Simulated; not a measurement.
Two states of Mn₃Nb

```
CELL_PARAMETERS angstrom
1.91986 5.75957 -3.94885
3.83971 0.00000 0.00000
-1.91986 1.91986 3.94885
ATOMIC_POSITIONS crystal
Nb 0.00000 0.00000 0.00000
Nb 0.50000 0.00000 0.50000
Mn 0.12500 0.25000 0.62500
Mn 0.62500 0.25000 0.12500
Mn 0.37500 0.75000 0.87500
Mn 0.87500 0.75000 0.37500
Mn 0.25000 0.50000 0.25000
Mn 0.75000 0.50000 0.75000
```

The numbers come from plane-wave PAW DFT: PBE, with U_eff = 2.2 eV on Mn d (all-electron-ortho-atomic projectors), 420 eV, 5×5×5 Γ-centred k points, fermi-dirac occupations (width 0.1 eV). Nothing was relaxed.

State A: Nb1 up, Nb2 up, Mn3 up, Mn4 up, Mn5 down, Mn6 down, Mn7 down, Mn8 down (collinear spin). State B: Nb1 down, Nb2 down, Mn3 up, Mn4 up, Mn5 up, Mn6 up, Mn7 up, Mn8 up (collinear spin).

Compare the two self-consistent states.

State B is lower by 15.4 meV an atom at zero smearing; in free energy at this smearing B lies -16.0 meV an atom from A.

```csv
state,free energy (meV/atom),largest moment in a small sphere (μB),net moment (μB/cell),gap on mesh (eV),pressure (GPa),largest force (eV/Å)
A,16.0,3.85,4.57,metal,13.5,0.01
B,0.0,3.49,18.85,metal,12.6,0.01
```

Origin: a known structure type with other elements, at an estimated volume, so it need not be a known compound. Caveats: the k mesh is coarse if the cell is a metal; atoms or cell far from equilibrium.

Time and hardware: of two timed runs behind this (inputs of 8 atoms), the shorter needed 4.1 min of wall time and the longer 5.9 min, on one thread (processor not recorded). The program was a development build.
